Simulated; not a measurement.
The elements of this relaxed trial crystal are hidden behind letters.

```
lattice vectors (Å)
   3.9751    0.0000    0.0000
   0.0000    3.9751    0.0000
   0.0000    0.0000    8.9622
fractional positions
X 0.0000 0.0000 0.0000
Z 0.5000 0.5000 0.2814
Z 0.5000 0.5000 0.7186
Q 0.0000 0.5000 0.2058
Q 0.5000 0.0000 0.2058
Q 0.0000 0.5000 0.7942
Q 0.5000 0.0000 0.7942
Q 0.5000 0.5000 0.5000
```

These are results of DFT PBE, scalar-relativistic, plane waves, PAW, not measurements. Plane waves to 420 eV, an 8×8×4 mesh through Γ for the 8-atom cell and 0.02 eV Gaussian smearing; no spin polarisation.

* Space group: P4/mmm (No. 123)
* Conventional cell: a = 3.975 Å, c = 8.962 Å
* Volume per atom: 17.70 Å³
* Density: 4.69 g/cm³
* Formation energy: −3.184 eV/atom
* Gap on the 8×8×4 mesh of the 8-atom cell: 1.68 eV

Energies are uncorrected and count from the elements' standard states at the same level.

Q: X is an s-block element of period 6, Z is a d-block element of period 5 and Q is a p-block element of period 2. Which elements are they?

A: X = Ba, Z = Zr, Q = O, so the formula is BaZr2O5. Density times volume gives a mean mass of 4.69 × 17.70/1.6605 = 50.0 u per atom, and this set has 50.0 u. Around Ba lie 8 O at 2.71 Å and 8 Zr at 3.78 Å; Zr is surrounded by 1 O at 1.96 Å, 4 O at 2.10 Å and 4 Ba at 3.78 Å; O on a site of symmetry 2mm has 2 Zr at 2.10 Å and 2 Ba at 2.71 Å; 1 more site not described. Other sets within the hints have nearly the same mass, so mass alone doesn't settle it; this one was computed.

Kohn–Sham gaps at this level usually fall short of measured ones. A later test with randomly moved atoms came back to the same energy, though modes that don't fit the test's cell weren't probed. Another cell of the same search, in I4_1/amd, lies 83 meV/atom lower, so this cell isn't the stable form at this level.

Time and hardware: 3 of the runs behind this (PBE cell relaxation; inputs of 8 to 16 atoms) took 26 s to 6.7 min of wall time each, on one thread of Arm Neoverse V2. Launch command: `dft run input.yaml --threads 1 --pin off --max-ram 2560MiB --backend cpu --events-out ev --progress --plain --runs-dir out`. The hosts were shared, and the program was a development build.
